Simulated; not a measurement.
# CdSe: a single-point run

Aim: a sound single-point run of CdSe. The structure is shown as the input types it. The cell is built on a prototype (CsCl type) and needn't be the phase found in nature.

Computed with an electronic-structure code (density functional or hybrid calculation with the settings of its input, plane waves (as first typed), unless a step's input says otherwise).

6 further runs of the same task are left out: 1 for a known fault of the program, 5 that didn't finish.

### 1 The structure to begin with

It takes space group Pm-3m (No. 221, cubic). Conventional cell: a = 3.533 Å, b = 3.533 Å, c = 3.533 Å, α = 90.00°, β = 90.00°, γ = 90.00°. Cd (site symmetry m-3m) has 8 Se at 3.06 Å as nearest neighbours. Around Se (site symmetry m-3m) lie 8 Cd at 3.06 Å.

Structure file:

```cif
data_structure
_symmetry_space_group_name_H-M 'Pm-3m'
_symmetry_Int_Tables_number 221
_cell_length_a 3.5331
_cell_length_b 3.5331
_cell_length_c 3.5331
_cell_angle_alpha 90.000
_cell_angle_beta 90.000
_cell_angle_gamma 90.000
_cell_volume 44.10
loop_
_atom_site_label
_atom_site_type_symbol
_atom_site_symmetry_multiplicity
_atom_site_Wyckoff_symbol
_atom_site_fract_x
_atom_site_fract_y
_atom_site_fract_z
_atom_site_occupancy
Cd1 Cd 1 a 0.00000 0.00000 0.00000 1
Se1 Se 1 b 0.50000 0.50000 0.50000 1
```

### 2 Running it

Contents of input.yaml:

```yaml
crystal:
  lattice:
    - [3.5331017334, 0.0, 0.0]
    - [0.0, 3.5331017334, 0.0]
    - [0.0, 0.0, 3.5331017334]
  atoms:
    - { symbol: Cd, position: [0.0, 0.0, 0.0] }
    - { symbol: Se, position: [0.5, 0.5, 0.5] }
kpoints:
  mp_grid: { grid: [4, 4, 4] }
hamiltonian:
  xc: hse06
scf:
  occupations: { method: fermi_dirac, width: 0.02 }
  n_extra_bands: 4
  mixing: { beta: -0.3 }
  max_iter: 56
output:
  forces: true
  stress: true
  eigenvalues: true
```

Run with:

```
$ dft run input.yaml --threads 4 --pin off --max-ram 3686MiB --backend cpu --events-out ev --progress --plain --runs-dir out
```

Q: Will this input give a usable result? If not, why, and what should change?

Nothing was computed: the input was turned down at the start. It says: «invalid value for `scf.mixing.beta`: must be finite and in (0, 1]; got -0.3»

In the input, scf.mixing.beta is -0.3. The number typed is not permitted for that setting.

What to do: delete scf.mixing.beta (the default then holds).
